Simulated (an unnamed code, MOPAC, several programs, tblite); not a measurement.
## LaSb (rocksalt) from semi-empirical methods to plane-wave DFT

Rocksalt LaSb, relaxed with r2SCAN in the unnamed code, was computed with several methods. The symmetry is Fm-3m (No. 225, cubic); a = 6.563 Å in the conventional setting, 35.33 Å³ an atom. Around La lie 6 Sb at 3.28 Å; around Sb lie 6 La at 3.28 Å. (Simulation; spin polarisation is off.)

```
La Sb
1.0
     0.00000    3.28139    3.28139
     3.28139    0.00000    3.28139
     3.28139    3.28139    0.00000
La Sb
1 1
Direct
  0.00000 0.00000 0.00000
  0.50000 0.50000 0.50000
```

Gaps and times are for a single point on this cell; volume and bulk modulus come from each method's own relaxation or energy curve at fixed shape. Times are rough, from shared hosts (Arm Neoverse V1), and each method has its own mesh and cell size. PM7 (MOPAC): levels, charges or heat of formation failed a check of plausibility, so no values are given. PM7 (MOPAC), GFN1-xTB (tblite), GFN2-xTB (tblite) treat a cluster of cells at its zone centre, which samples few k points: where these miss a band edge, the gap comes out too large for that reason alone. Gaps from k meshes are read at a limited set of points (mesh, symmetry points, PBE's band edges), so each method's own least gap may be somewhat smaller. xTB and the PM methods were fitted mostly to molecules, and can miss a solid's gap by electronvolts. d marks a direct gap, i an indirect one (no mark: not told apart), a dash a value that wasn't computed or didn't pass its checks.

```
                              method              kind      gap (eV)  own volume (Å³/atom)  bulk modulus (GPa)  atoms computed  processor time
light PBE (260 eV and a coarse mesh)  light plane-wave  overlap 0.41                     –                   –               2          0.98 s
                                 PBE         semilocal  overlap 0.36                 35.17                  53               2           2.4 s
                              r2SCAN         semilocal  overlap 0.15                 35.33                  55               2           5.6 s
                   GFN2-xTB (tblite)     tight binding          5.07                     –                   –              64               –
                   GFN1-xTB (tblite)     tight binding             0                     –                   –              64               –
                         PM7 (MOPAC)    semi-empirical             –                     –                   –              64               –
```

Runs without a result: PBE/single zeta (GPAW) (single point).

With PBE and r2SCAN the bands overlap or touch, or nearly. Semilocal functionals can close a real gap, so this doesn't show a metal; small gaps of other methods may in turn close between the points read or with spin-orbit coupling, and the solid may be a semimetal.

Spin-orbit coupling is left out, which matters wherever the heavy atoms make up the band edges.
